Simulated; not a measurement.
An input:

```yaml
crystal:
  lattice:
    - [-1.9928650614, 1.9928650614, 1.9928650614]
    - [1.9928650614, -1.9928650614, 1.9928650614]
    - [1.9928650614, 1.9928650614, -1.9928650614]
  atoms:
    - { symbol: Bi, position: [0.0, 0.0, 0.0] }
hamiltonian:
  xc: pbe
  pseudopotentials:
    kind: paw
    paw:
      Bi: "pseudopotentials/Bi.paw"
basis:
  ecutwfc: 420
  fft_grid_basis: typed
kpoints:
  mp_grid: { grid: [18, 18, 18], shift: [0, 0, 0] }
magnetization:
  spin_polarized: false
scf:
  occupations: { method: fermi_dirac, width: 0.1 }
```

Output

```
Engine: dft, x86_64-unknown-linux-gnu
Pseudopotentials: kind: paw
Pseudopotential: Bi, paw, valence charge 15, recommended cutoff 420 eV (normal) 
Functional definition: PBE
  parameter kappa = 0.804
  parameter beta = 0.06672455060314922
  exchange = pbe_x(kappa = kappa, mu = beta*pi^2/3)
  correlation = pbe_c(beta = beta)
Crystal: 1 atoms, lattice volume = 31.659 Å³
Basis set: ecut = 420 eV, 627 PW (Γ)
Bands: 12, of which v1, the nominal top of the filled ones, is band 8 counted from 1 (7 counted from 0)
Symmetry: 48 space group operations
Space group: Im-3m (ITA 229), of the structure as read, at distance tolerance 3.2e-5 Å
k-points: 195 of 5832
Non-local potential: Bi, projectors of the file, l = 0: 2, l = 1: 2, l = 2: 2, l = 3: 2
PAW form: soft (Blöchl's): semilocal exchange-correlation on the pseudo side does not see the compensation charge
PAW one-centre angular grid: Bi, 590 points (default); XC on 64 Gauss nodes
Initial density: superposition of atomic densities (neutral atoms: chi_scale 0, normalization atom), corrected by the library's trained network
Initial wavefunctions: pseudopotential atomic-orbital guess
Functional: x = pbe(κ = 0.804, μ = 0.2195149727645171), c = pbe(β = 0.06672455060314922)
SCF iter   1: F=—  HF=-12396.430080 eV  |F-HF|=—  |Δ(HF+E_count)|=         —  Δρ=7.81e-4  dr2=1.35e-4  ethr=1.77e-3  ⟨swp⟩=5.3  Hψ=13345  notcnv=0
SCF iter   2: F=—  HF=-12396.429570 eV  |F-HF|=—  |Δ(HF+E_count)|=   5.10e-4  Δρ=3.94e-4  dr2=1.63e-5  ethr=9.01e-7  ⟨swp⟩=3.0  Hψ=6083  notcnv=0
SCF iter   3: F=—  HF=-12396.429595 eV  |F-HF|=—  |Δ(HF+E_count)|=   2.45e-5  Δρ=2.31e-4  dr2=6.38e-6  ethr=1.09e-7  ⟨swp⟩=2.0  Hψ=2675  notcnv=0
SCF iter   4: F=—  HF=-12396.429611 eV  |F-HF|=—  |Δ(HF+E_count)|=   1.63e-5  Δρ=4.51e-5  dr2=3.83e-7  ethr=4.25e-8  ⟨swp⟩=2.0  Hψ=2813  notcnv=0
iter 5 did not close the SCF: its close was put off for the readings that it lacked (scf_convergence_deferred on its scf_iter line)
SCF iter   5: F=-12396.429611 eV  HF=-12396.429611 eV  |F-HF|=4.29e-10  |Δ(HF+E_count)|=   6.63e-7  Δρ=7.85e-6  dr2=1.55e-8  ethr=2.55e-9  ⟨swp⟩=2.3  Hψ=3153  notcnv=0
SCF iter   6: F=-12396.429611 eV  HF=-12396.429611 eV  |F-HF|=2.80e-10  |Δ(HF+E_count)|=   4.85e-9  Δρ=1.25e-6  dr2=3.10e-10  ethr=1.04e-10  ⟨swp⟩=1.0  Hψ=6613  notcnv=0
SCF 1 converged in 6 iterations: F = -12396.429611 eV  dr2 = 3.10e-10
SCF converged after 6 iterations
Free energy (F): -12396.429611 eV
Harris-Foulkes:  -12396.429611 eV  (|F-HF|=2.80e-10)
Internal energy: -12396.405522 eV  (E = F + TS)
E sigma→0 (E₀):  -12396.417567 eV
Entropy (-TS):   -0.024089 eV (-24.089 meV/atom)
Fermi energy:    11.470823 eV
--- Per-component energies (eV) ---
  E_band       = -85.995967
  E_kinetic    = 301.786198
  E_local      = -1411.814628  (includes V_loc(G=0)·N_el)
  E_nonlocal   = 559.908280
  E_hartree    = 447.156550
  E_xc         = -151.287395
  E_vxc        = -144.226169  (∫ρ·V_xc dr)
  E_paw        = -10663.024078  (= ΣΔE_a)
  E_vpaw       = -285.961709  (= ΣTr[D̂ρ^β])
  E_aug_tail   = -0.000438  (compensation charges beyond the density's cutoff)
  E_ewald      = -1479.130011
  E_smearing   = -0.024089  (= −TS)
  E_closure    = 0.000000  (closes the sum)
  Σ components = -12396.429611   (vs F -12396.429611, Δ=0.00e0)
```

Timing: the run behind this took 7.5 s (wall time) on one thread (processor not recorded). The program was a development build.
